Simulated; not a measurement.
# Is this Cd4SeS3 stable against decomposition?

Method: DFT PBE, scalar-relativistic, plane waves, PAW. All cells share a 420 eV cutoff and Γ-centred k meshes spaced at most about 0.3 Å⁻¹ (2π included). No spin polarisation.

Formation energies are uncorrected and refer to the elements' standard structures at the same level.

These are static total energies at zero pressure. The reference forms of S and Se are held partly by dispersion forces, which this level lacks.

The competitors are the elements and 6 reference phases of this chemical system (from databases or known types: Cd2S, Cd2SeS, CdS, CdS2, CdSe, CdSe2), relaxed at the same level; other known phases may be missing.

The candidate was reached from: Se and S ordered on zinc blende sites.

```xyz
8
Lattice="4.2418 0.0000 0.0000 0.0000 4.2418 0.0000 0.0000 0.0000 11.9615" Properties=species:S:1:pos:R:3 pbc="T T T"
Cd    2.1209    0.0000    7.4354
Cd    0.0000    2.1209   10.3535
Cd    2.1209    0.0000    1.6080
Cd    0.0000    2.1209    4.5261
Se    0.0000    0.0000    0.0000
S     2.1209    2.1209    3.0689
S     0.0000    0.0000    5.9807
S     2.1209    2.1209    8.8926
```

Problem. Where does it stand against these competitors?

Solution. Too close to call. Its formation energy is -0.648 eV/atom. The lowest competing mixture at this composition is this:

```
phase       space group             source  share of atoms  ΔE_f (eV/atom)
  CdS  P6_3mc (No. 186)                COD          0.7500          -0.660
 CdSe   F-43m (No. 216)  Materials Project          0.2500          -0.633
```

The mixture lies at -0.653 eV/atom, and the candidate lies level with it within the noise. The candidate matches no cell in the subsets of the Crystallography Open Database and the Materials Project at hand. Checks: phonons real on a 2×2×1 q mesh, imaginary between its points (to 17i cm⁻¹, which can come from the interpolation).
